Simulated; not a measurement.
Theory: DFT PBE, scalar-relativistic, plane waves, PAW. All cells share a 420 eV cutoff and Γ-centred k meshes spaced at most about 0.3 Å⁻¹ (about 0.25 or finer for metals, 2π included). No spin polarisation.

All energies are static (0 K, no zero-point motion).

Two relaxed structures of Zr5Cl:

A.

```cif
data_structure
_symmetry_space_group_name_H-M 'P-3m1'
_symmetry_Int_Tables_number 164
_cell_length_a 3.2439
_cell_length_b 3.2439
_cell_length_c 14.6156
_cell_angle_alpha 90.000
_cell_angle_beta 90.000
_cell_angle_gamma 120.000
_cell_volume 133.19
loop_
_atom_site_label
_atom_site_type_symbol
_atom_site_symmetry_multiplicity
_atom_site_Wyckoff_symbol
_atom_site_fract_x
_atom_site_fract_y
_atom_site_fract_z
_atom_site_occupancy
Zr1 Zr 2 d 0.33333 0.66667 0.14957 1
Zr2 Zr 2 d 0.66667 0.33333 0.32295 1
Zr3 Zr 1 b 0.00000 0.00000 0.50000 1
Cl1 Cl 1 a 0.00000 0.00000 0.00000 1
```

B.

```cif
data_structure
_symmetry_space_group_name_H-M 'P4/mmm'
_symmetry_Int_Tables_number 123
_cell_length_a 3.1730
_cell_length_b 3.1730
_cell_length_c 13.3459
_cell_angle_alpha 90.000
_cell_angle_beta 90.000
_cell_angle_gamma 90.000
_cell_volume 134.37
loop_
_atom_site_label
_atom_site_type_symbol
_atom_site_symmetry_multiplicity
_atom_site_Wyckoff_symbol
_atom_site_fract_x
_atom_site_fract_y
_atom_site_fract_z
_atom_site_occupancy
Zr1 Zr 2 h 0.50000 0.50000 0.16258 1
Zr2 Zr 2 g 0.00000 0.00000 0.32934 1
Zr3 Zr 1 d 0.50000 0.50000 0.50000 1
Cl1 Cl 1 a 0.00000 0.00000 0.00000 1
```

Problem. Which placement of the atoms is lower in energy, and by how much?

Solution. A is lower, by 56 meV/atom. The two share one framework of sites and differ in which element sits where. A has space group P-3m1 (No. 164), 22.2 Å³/atom and no gap on its mesh; B has space group P4/mmm (No. 123), 22.4 Å³/atom and no gap. Counting Zr atoms around Cl (those within 1.25 times the shortest such distance or 1.15 times the sum of covalent radii), A has Cl 6 and B has Cl 8. In A, Zr on a site of symmetry 3m has 3 Cl at 2.88 Å and 9 Zr at 3.15–3.24 Å; around Zr on a second site of symmetry 3m lie 12 Zr at 3.15–3.24 Å; around Cl lie 6 Zr at 2.88 Å and 6 Cl at 3.24 Å; 1 more site not described. In B, around Zr on a site of symmetry 4mm lie 4 Cl at 3.12 Å and 8 Zr at 3.16–3.17 Å; Zr on a second site of symmetry 4mm has 12 Zr at 3.16–3.20 Å; Cl is surrounded by 8 Zr at 3.12 Å and 4 Cl at 3.17 Å; 1 more site not described. Both come from invented guesses. The lowest form computed isn't among them: it has space group P-6m2 (No. 187), 21.9 Å³/atom and lies 62 meV/atom below the best shown.

A magnetic state wasn't ruled out in cells without spin, among them P-3m1, P4/mmm. Cells relaxed within their symmetry can be saddle points.
